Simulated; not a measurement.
**Br started on a Se site in chalcopyrite CuGaSe2, 64 atoms, charge +1**

All numbers come from an electronic-structure code (PAW, plane waves, no spin–orbit coupling) at the single k point (¼, ¼, ¼) without its symmetry partners. The atoms were relaxed with PBEsol in a fixed cell; other functionals are single points on those atoms unless said otherwise. The valence top and gap of the host come from the perfect supercell at Γ, which can miss a band edge that doesn't fold there, PBEsol gap 0.10 eV, HSE06 gap 1.39 eV. The charge correction uses an assumed dielectric constant of 11.

Cell: a = 11.140 Å, b = 11.140 Å, c = 11.071 Å, α = 90.00°, β = 90.00°, γ = 90.00°.

Nearest atoms after relaxation, from the placed atom (for vacancies from the middle of the vacant sites): Ga at 2.58 Å, Cu at 2.63 Å, Cu at 2.64 Å, Ga at 2.65 Å.

Chemical potentials μ are those of reference phases of the elements at zero temperature by the same functional (the usual solids, diamond for C, grey Sn, and the molecules H2, N2, O2, F2, Cl2, Br2 and S8).

```
functional  E(defect) − E(host) − Σ nμ + q·E_VBM (eV)  monopole (eV)  alignment (eV)  formation energy at E_F = VBM (eV)  moment (μB)              wall time, shared host
    PBEsol                                       0.36           0.17           -0.07                                0.46  0 (no spin)  6.8 s on NVIDIA GB200 (relaxation)
     HSE06                                       0.06           0.17           -0.06                                0.17  0 (no spin)                48 s on NVIDIA GB200
```

HSE06 one-electron levels near the gap (the ten most localised at most), from the host's valence top, not corrected for the charge's images:

```
level (eV)  spin  filling  atoms sharing it  element of the atom with most weight
     -0.26  both     2.00              50.9                                spread
     -0.21  both     2.00              48.7                                spread
```

All elements are taken at their own reference at once; growth conditions shift these energies, within the limits that competing phases set.

One k point and a cell of this size can leave errors of several tenths of an eV in such numbers.
